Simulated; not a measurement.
Zr$_{2}$Au, a known structure type with other elements, at an estimated volume

```
Zr Au
1.0
     0.00000    3.23207    0.00000
     3.23207    0.00000    0.00000
     1.61603    1.61603   -5.97535
Zr Au
2 1
Direct
  0.33000 0.33000 0.34000
  0.67000 0.67000 0.66000
  0.00000 0.00000 0.00000
```

Level: PBE, no spin polarisation; 420 eV; 11×11×11 Γ-centred mesh; fermi-dirac occupations (width 0.1 eV); the program, fixed geometry.

Question: Where is the largest force?

Answer: The largest is on Zr1 (and as large on other atoms): 1.86 eV/Å, components (0.00, 0.00, 1.86). It makes 130° with the line to a nearest neighbour, Zr2 at 2.98 Å.

Question: What do density and ELF say about some of the short contacts?

Answer: Zr–Zr at 2.98 Å: least valence density 0.22 e/Å³ and ELF 0.18 there. Zr–Au at 3.06 Å: least valence density 0.20 e/Å³ and ELF 0.20 there. Au–Au at 3.23 Å: least valence density 0.18 e/Å³ and ELF 0.20 there. These are pseudo-fields; inside the PAW spheres they differ from the all-electron ones.

Question: Which element gives electrons and which takes them?

Answer: Bader charges in e: Zr +0.70, Au -1.22. In the mean Zr gives up most and Au takes most. There are 2 density maxima away from the nuclei.

Question: What does the stress say?

Answer: The pressure is 4.1 GPa (compression positive), so with the atoms held at these fractions the cell would first expand; the forces are large, so a full relaxation may end otherwise.

Question: What happens at the Fermi level?

Answer: It is a metal, with about 1.3 states/eV a cell as the mean within 0.25 eV of the Fermi level, mostly Zr d (70 %).

Origin: a known structure type with other elements, at an estimated volume, so it need not be a known compound. Caveats: atoms or cell far from equilibrium.

The run behind this (3 atoms in its input) took 38 s of wall time on one thread (processor not recorded). The program was a development build.
